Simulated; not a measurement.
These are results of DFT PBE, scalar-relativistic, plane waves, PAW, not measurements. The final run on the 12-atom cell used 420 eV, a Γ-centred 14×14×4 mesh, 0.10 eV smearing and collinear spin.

Formation energies are uncorrected and refer to the elements' standard structures at the same level.

Problem. Propose a candidate for a tetragonal metal made of Co, Ru and Si, with a formation energy near −0.42 eV/atom, about 11 Å³ per atom and a net moment near 0.2 μB per atom, in a cell of 12 atoms. Its symmetry should be P4/mmm (No. 123).

Solution. Co₅Si₆Ru, space group P4/mmm (No. 123). Co on a site of symmetry 4mm has 8 Si at 2.42 Å and 6 Co at 2.70–2.84 Å; Co on a second site of symmetry 4mm has 8 Si at 2.41–2.42 Å, 5 Co at 2.71–2.84 Å and 1 Ru at 2.84 Å; Si on its first site has 8 Co at 2.42 Å and 6 Si at 2.69–2.84 Å; Ru is surrounded by 8 Si at 2.51 Å, 2 Co at 2.84 Å and 4 Ru at 2.84 Å; 3 more sites not described.

Space group P4/mmm (No. 123). a = 2.845 Å, b = 2.845 Å, c = 16.505 Å, α = 90.00°, β = 90.00°, γ = 90.00°
```
atom  site  symmetry       x       y       z
  Co    2g       4mm  0.0000  0.0000  0.6639
  Co    2g       4mm  0.0000  0.0000  0.8278
  Co    1b     4/mmm  0.0000  0.0000  0.5000
  Si    2h       4mm  0.5000  0.5000  0.7459
  Si    2h       4mm  0.5000  0.5000  0.9087
  Si    2h       4mm  0.5000  0.5000  0.4180
  Ru    1a     4/mmm  0.0000  0.0000  0.0000
```

The volume per atom is 11.13 Å³. The density is 7.02 g/cm³, the energy over the elements is −0.42 eV/atom and the gap on the 14×14×4 mesh of the 12-atom cell is 0 eV (a metal). The net moment per atom is 0.22 μB and the moment by site is Co 0.6 (×3), 0.4 (×2) μB.

It was reached by relaxing an invented guess, and it needn't be the stable form of this composition. Other answers may fit too; this one was computed.

Another magnetic order may lie lower. A structure relaxed within its symmetry needn't be a true minimum. Site moments count only spheres around the atoms; the net moment includes the space between them.

Wall time of the runs with 12 atoms in the input, where recorded: PBE single point, 9.3 s; PBE cell relaxation (2 runs), 45 s to 5.4 min each. They ran on 4 threads of Arm Neoverse V1. Launch command: `dft run input.yaml --threads 4 --pin off --max-ram 8192MiB --backend cpu --events-out ev --progress --plain --runs-dir out`. Each time covers all that its run computed. The hosts were shared, so the times are rough. The program was a development build.
